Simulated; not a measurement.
The elements of this relaxed trial crystal are hidden behind letters.

```
lattice vectors (Å)
   6.1310    0.0000    0.0000
  -3.0655    5.3096    0.0000
   0.0000    0.0000    7.5568
fractional positions
X 0.0000 0.0000 0.0000
X 0.3333 0.6667 0.6606
X 0.6667 0.3333 0.3394
Z 0.3333 0.6667 0.1401
Z 0.6667 0.3333 0.8599
```

These are results of DFT PBE, scalar-relativistic, plane waves, PAW, not measurements. Settings of the last relaxation (5-atom cell): 420 eV, 6×6×4 k points, Gaussian smearing of 0.10 eV, no spin polarisation.

- Space group: P-3m1 (No. 164)
- Conventional cell: a = 6.131 Å, c = 7.557 Å
- Volume per atom: 49.20 Å³
- Density: 3.11 g/cm³
- Energy over the elements: +0.03 eV/atom
- Gap on the 6×6×4 mesh of the 5-atom cell: 0 eV (a metal)

Energies are uncorrected and count from the elements' standard states at the same level.

Question: X is an s-block element of period 6 and Z is an s-block element of period 3. Which elements are they?

Answer: X = Ba, Z = Mg, so the formula is Ba3Mg2. Density times volume gives a mean mass of 3.11 × 49.20/1.6605 = 92.1 u per atom, and this set has 92.1 u. Among the elements that the hints allow, only these give it. Around Ba on a site of symmetry -3m lie 6 Mg at 3.69 Å and 6 Ba at 4.37 Å; around Ba on a site of symmetry 3m lie 1 Mg at 3.62 Å, 4 Mg at 3.85–3.93 Å and 6 Ba at 4.29–4.37 Å; around Mg lie 8 Ba at 3.62–3.93 Å and 3 Mg at 4.12 Å.

A later test with randomly moved atoms came back to the same energy, though modes that don't fit the test's cell weren't probed.

Cost: of two of the runs behind this (PBE cell relaxation; inputs of 5 atoms), the shorter needed 32 s of wall time and the longer 50 s, on one thread of Arm Neoverse V1. Launch command: `dft run input.yaml --threads 1 --pin off --max-ram 2560MiB --backend cpu --events-out ev --progress --plain --runs-dir out`. The hosts were shared, so the times are rough. The program was a development build.
